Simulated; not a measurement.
## BaC₂N₂O₂: ¹⁷O NMR of the central transition

Cell: a diffraction structure from the COD, its atoms then relaxed with PBE in this cell.

```xyz
28
Lattice="7.0743 0.0000 0.0000 3.4700 6.1807 0.0000 2.3006 0.1294 8.7703" Properties=species:S:1:pos:R:3 pbc="T T T"
Ba    6.3578    5.0471    3.2785
Ba    6.4871    1.2631    5.4918
Ba    6.5964    4.9555    7.7097
Ba    6.2485    1.3547    1.0605
C     9.5647    2.2163    6.4184
C     3.2802    4.0939    2.3518
C     4.1588    3.6363    5.7110
C     8.6861    2.6739    3.0593
C     9.0658    4.3737    5.7408
C     3.7791    1.9365    3.0295
C     7.6737    4.6766    0.0904
C     5.1712    1.6335    8.6798
N     3.8112    2.4114    6.1738
N     9.0337    3.8988    2.5964
N    10.3615    4.6307    5.4359
N     2.4834    1.6795    3.3343
N     8.6243    3.1956    6.2433
N     4.2206    3.1145    2.5269
N    10.9267    5.3947    8.4636
N     1.9182    0.9155    0.3067
O     8.2046    5.3326    5.5942
O     4.6403    0.9776    3.1760
O     5.4287    3.8607    5.5221
O     7.4162    2.4495    3.2481
O     9.1308    1.0805    6.8419
O     3.7141    5.2296    1.9284
O     6.6644    4.0984    0.4876
O     6.1805    2.2118    8.2826
```

Sites (sets of like atoms) are named by element and the number of their first atom in this list.

Method: Kohn–Sham DFT, r2SCAN, plane waves and PAW, scalar-relativistic, 500 eV cutoff, Γ-centred 4×4×3 k-points, Fermi–Dirac smearing 0.02 eV.

¹⁷O has I = 5/2 and Q = -25.58 mb (Pyykkö 2018); at 14.1 T its Larmor frequency is ν₀ = 81.4 MHz. Only the quadrupole interaction is simulated: positions count from each site's isotropic chemical shift, and J coupling is left out, as are shift anisotropy and dipolar coupling, which fast spinning averages.

Problem. Give C_Q, η, the quadrupolar product P_Q = |C_Q|(1 + η²/3)^½, the second-order isotropic shift and the breadth of the pattern (fast magic-angle spinning) for each O site.

Solution. 

```csv
site,first shell,C_Q (MHz),η,P_Q (MHz),δ_QIS (ppm),breadth (kHz)
O21,1 C at 1.30 Å; also 3 Ba at 2.68–2.98 Å,7.57,0.96,8.64,-67.6,12.2
O23,1 C at 1.30 Å; also 3 Ba at 2.70–2.81 Å,-7.65,0.88,8.58,-66.7,12.2
O25,1 C at 1.29 Å; also 3 Ba at 2.69–3.07 Å,7.84,0.87,8.77,-69.6,12.7
O27,1 C at 1.23 Å; also 3 Ba at 2.83–2.96 Å,-7.49,0.03,7.49,-50.7,8.93
```

δ_QIS = −(ν_Q²/30ν₀²)[I(I+1) − 3/4](1 + η²/3) × 10⁶ ppm with ν_Q = 3|C_Q|/[2I(2I−1)]; it falls as 1/B₀² in ppm, and the breadth as 1/B₀ in kHz.

The broadest static pattern spans 42 kHz. The table holds for spinning faster than that; slower spinning leaves sidebands.

At O27 V_zz points along its bond to C (within 1°).

The largest force is 0.8 eV/Å, so the atoms aren't at the calculated equilibrium and relaxing them would move these values. The database positions were far from equilibrium, so the relaxed structure may not be the compound's real one.

A run of the calculation behind this (28 atoms in its input) needed 1.9 min on one thread of Intel Xeon 6975P-C (Granite Rapids), with a peak memory of 2 GiB. The command was `dft run input.yaml --threads 1 --pin off --max-ram 3072MiB --backend cpu --events-out ev --progress --plain --runs-dir out`. The host was shared, so the time is rough. The program was a development build.
